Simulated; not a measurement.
Energy, volume and coordination in Li4Zr3O

Level of theory: DFT PBE, scalar-relativistic, plane waves, PAW. Settings: cutoff 420 eV, Γ-centred meshes spaced at most about 0.3 Å⁻¹, and about 0.25 Å⁻¹ or finer for metals (2π included), Gaussian smearing. No spin polarisation.

These are static total energies at zero pressure. Rows are sorted by volume; energies count from the lowest form computed. Coordination counts Li or Zr atoms around O (for each partner element, those within 1.25 times its shortest distance or 1.15 times the sum of covalent radii, where it is the nearest in units of that sum or under 1.3).

```
row    form    source  atoms  coordination  V (Å³/atom)  gap on mesh (eV)  ΔE (meV/atom)
  1  P4/mmm  invented      8           O 8         16.3                 0            104
  2    C2/m  invented      8           O 6         18.3                 0              ?
  3   P-3m1  invented      8           O 6         18.6                 0             63
  4  I4/mmm  invented      8           O 6         18.6                 0              0
  5    P3m1  invented      8           O 6         19.7                 0             39
```

The cell of row 2:

```yaml
crystal:
  lattice:
    - [5.23582, -1.50864, 0.00000]
    - [5.23582, 1.50864, 0.00000]
    - [-0.38942, 0.00000, 9.28013]
  atoms:
    - { symbol: Li, position: [0.60872, 0.60872, 0.04338] }
    - { symbol: Li, position: [0.95201, 0.95201, 0.18900] }
    - { symbol: Li, position: [0.04799, 0.04799, 0.81100] }
    - { symbol: Li, position: [0.39128, 0.39128, 0.95662] }
    - { symbol: Zr, position: [0.22538, 0.22538, 0.36444] }
    - { symbol: Zr, position: [0.50000, 0.50000, 0.50000] }
    - { symbol: Zr, position: [0.77462, 0.77462, 0.63556] }
    - { symbol: O, position: [0.00000, 0.00000, 0.00000] }
```

**Question.** How far above the lowest form does the open row lie?

**Answer.** 62 meV/atom, which puts it above row 5 and level, within the accuracy, with row 3. Counting Li or Zr atoms around O, row 2 and the lowest form (row 4) both have O 6.

An observed structure of this formula, if there is one, may be missing.

The k mesh leaves some 4 meV/atom of noise in the energy of each metallic cell. Cells relaxed within their symmetry can be saddle points. Some types were kept out of the candidates beforehand, so the set may lack a known form.
